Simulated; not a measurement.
All cells: G0W0@PBE, full frequency by contour deformation, all-electron datasets in plane waves (scalar-relativistic, Gaussian nuclei); response cutoff 200 eV, empty bands to 200 eV, primitive cells on a 4×4×4 mesh, no spin-orbit coupling. Band edges are those of the mesh. The mesh is coarse, the sums aren't at the basis limit and many cells are compressed or hypothetical, so the values aren't those of the ambient crystals.

(1) Order these cells by the G0W0 correction to the gap between the Kohn-Sham band edges, largest first.
A.
```cif
data_structure
_symmetry_space_group_name_H-M 'P 1'
_symmetry_Int_Tables_number 1
_cell_length_a 3.4937
_cell_length_b 3.4937
_cell_length_c 3.4937
_cell_angle_alpha 60.000
_cell_angle_beta 60.000
_cell_angle_gamma 60.000
_cell_volume 30.15
loop_
_atom_site_label
_atom_site_type_symbol
_atom_site_fract_x
_atom_site_fract_y
_atom_site_fract_z
_atom_site_occupancy
Zr1 Zr 0.00000 0.00000 0.00000 1
O1 O 0.25000 0.25000 0.25000 1
O2 O 0.75000 0.75000 0.75000 1
```
B.
```
Ca S
1.0
     0.00000    2.74543    2.74543
     2.74543    0.00000    2.74543
     2.74543    2.74543    0.00000
Ca S
1 1
Direct
  0.00000 0.00000 0.00000
  0.50000 0.50000 0.50000
```
C.
```
B As
1.0
     0.00000    2.37000    2.37000
     2.37000    0.00000    2.37000
     2.37000    2.37000    0.00000
B As
1 1
Cartesian
  0.0000 0.0000 0.0000
  1.1850 1.1850 1.1850
```

Results:

(1) B (1.67 eV), A (1.53 eV), C (0.58 eV).

Model cells at fixed atoms, which needn't be the relaxed known crystals. The mesh overscreens BAs strongly, which shrinks the G0W0 correction.
